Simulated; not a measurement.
An input:

```yaml
crystal:
  lattice:
    - [2.7624067219, 0.0, 0.0]
    - [0.0, 2.7624067219, 0.0]
    - [0.0, 0.0, 2.7624067219]
  atoms:
    - { symbol: Ga, position: [0.0, 0.0, 0.0] }
hamiltonian:
  xc: rpbe
  pseudopotentials:
    kind: paw
    paw:
      Ga: "pseudopotentials/Ga.paw"
basis:
  ecutwfc: 420
  fft_grid_basis: typed
kpoints:
  mp_grid: { grid: [19, 19, 19], shift: [0, 0, 0] }
magnetization:
  spin_polarized: false
scf:
  occupations: { method: fermi_dirac, width: 0.1 }
```

Terminal output

```
Engine: dft, aarch64-unknown-linux-gnu
Pseudopotentials: kind: paw
Pseudopotential: Ga, paw, valence charge 13, recommended cutoff 420 eV (normal) 
Functional definition: RPBE
  parameter kappa = 0.804
  parameter beta = 0.06672455060314922
  exchange = rpbe_x(kappa = kappa, mu = beta*pi^2/3)
  correlation = pbe_c(beta = beta)
Crystal: 1 atoms, lattice volume = 21.080 Å³
Basis set: ecut = 420 eV, 437 PW (Γ)
Bands: 11, of which v1, the nominal top of the filled ones, is band 7 counted from 1 (6 counted from 0)
Symmetry: 48 space group operations
Space group: Pm-3m (ITA 221), of the structure as read, at distance tolerance 2.8e-5 Å
k-points: 220 of 6859
Non-local potential: Ga, projectors of the file, l = 0: 2, l = 1: 2, l = 2: 3, l = 3: 1
PAW form: soft (Blöchl's): semilocal exchange-correlation on the pseudo side does not see the compensation charge
PAW frozen core: Ga, regenerated for the run's functional, and the local potential with it (the file was generated under x = pbe(κ = 0.804, μ = 0.2195149727645171), c = pbe(β = 0.06672455060314922))
PAW one-centre angular grid: Ga, 590 points (default); XC on 64 Gauss nodes
Initial density: superposition of atomic densities (neutral atoms: chi_scale 0, normalization atom), corrected by the library's trained network
Initial wavefunctions: pseudopotential atomic-orbital guess
Functional: x = rpbe, c = pbe(β = 0.06672455060314922)
SCF iter   1: F=—  HF=-3788.526165 eV  |F-HF|=—  |Δ(HF+E_count)|=         —  Δρ=3.59e-3  dr2=9.80e-4  ethr=1.77e-3  ⟨swp⟩=5.1  Hψ=14308  notcnv=0
SCF iter   2: F=—  HF=-3788.525548 eV  |F-HF|=—  |Δ(HF+E_count)|=   6.17e-4  Δρ=9.00e-4  dr2=1.29e-4  ethr=7.54e-6  ⟨swp⟩=2.0  Hψ=5295  notcnv=0
SCF iter   3: F=—  HF=-3788.525510 eV  |F-HF|=—  |Δ(HF+E_count)|=   3.83e-5  Δρ=6.54e-4  dr2=4.18e-5  ethr=9.91e-7  ⟨swp⟩=2.0  Hψ=3492  notcnv=0  defer=3
SCF iter   4: F=—  HF=-3788.525511 eV  |F-HF|=—  |Δ(HF+E_count)|=   1.36e-6  Δρ=1.81e-4  dr2=3.18e-6  ethr=3.22e-7  ⟨swp⟩=1.0  Hψ=2388  notcnv=0  defer=3
iter 5 did not close the SCF: its close was put off for the readings that it lacked (scf_convergence_deferred on its scf_iter line)
SCF iter   5: F=-3788.525511 eV  HF=-3788.525511 eV  |F-HF|=5.13e-9  |Δ(HF+E_count)|=   1.92e-7  Δρ=1.91e-5  dr2=4.13e-8  ethr=2.45e-8  ⟨swp⟩=2.1  Hψ=2850  notcnv=0  defer=3
SCF iter   6: F=-3788.525511 eV  HF=-3788.525511 eV  |F-HF|=2.73e-12  |Δ(HF+E_count)|=   8.20e-9  Δρ=1.51e-6  dr2=2.63e-10  ethr=3.18e-10  ⟨swp⟩=1.1  Hψ=6016  notcnv=0
SCF 1 converged in 6 iterations: F = -3788.525511 eV  dr2 = 2.63e-10
SCF converged after 6 iterations
Free energy (F): -3788.525511 eV
Harris-Foulkes:  -3788.525511 eV  (|F-HF|=2.73e-12)
Internal energy: -3788.509156 eV  (E = F + TS)
E sigma→0 (E₀):  -3788.517334 eV
Entropy (-TS):   -0.016356 eV (-16.356 meV/atom)
Fermi energy:    8.210441 eV
--- Per-component energies (eV) ---
  E_band       = -53.124453
  E_kinetic    = 113.931142
  E_local      = -1901.821640  (includes V_loc(G=0)·N_el)
  E_nonlocal   = 421.903722
  E_hartree    = 887.399688
  E_xc         = -68.972381
  E_vxc        = -57.340603  (∫ρ·V_xc dr)
  E_paw        = -1991.067995  (= ΣΔE_a)
  E_vpaw       = -404.596286  (= ΣTr[D̂ρ^β])
  E_aug_tail   = -0.000101  (compensation charges beyond the density's cutoff)
  E_ewald      = -1249.757521
  E_core_change = -0.124070  (= ΣΔE_core)
  E_smearing   = -0.016356  (= −TS)
  E_closure    = -0.000000  (closes the sum)
  Σ components = -3788.525511   (vs F -3788.525511, Δ=0.00e0)
```

Launched by

```sh
dft run input.yaml --threads 2 --pin off --max-ram 5120MiB --backend cpu --events-out ev --progress --plain --runs-dir out
```

On 2 threads of Arm Neoverse N1 (shared host) this took about 2.5 s of wall time and 4.2 s of CPU time.
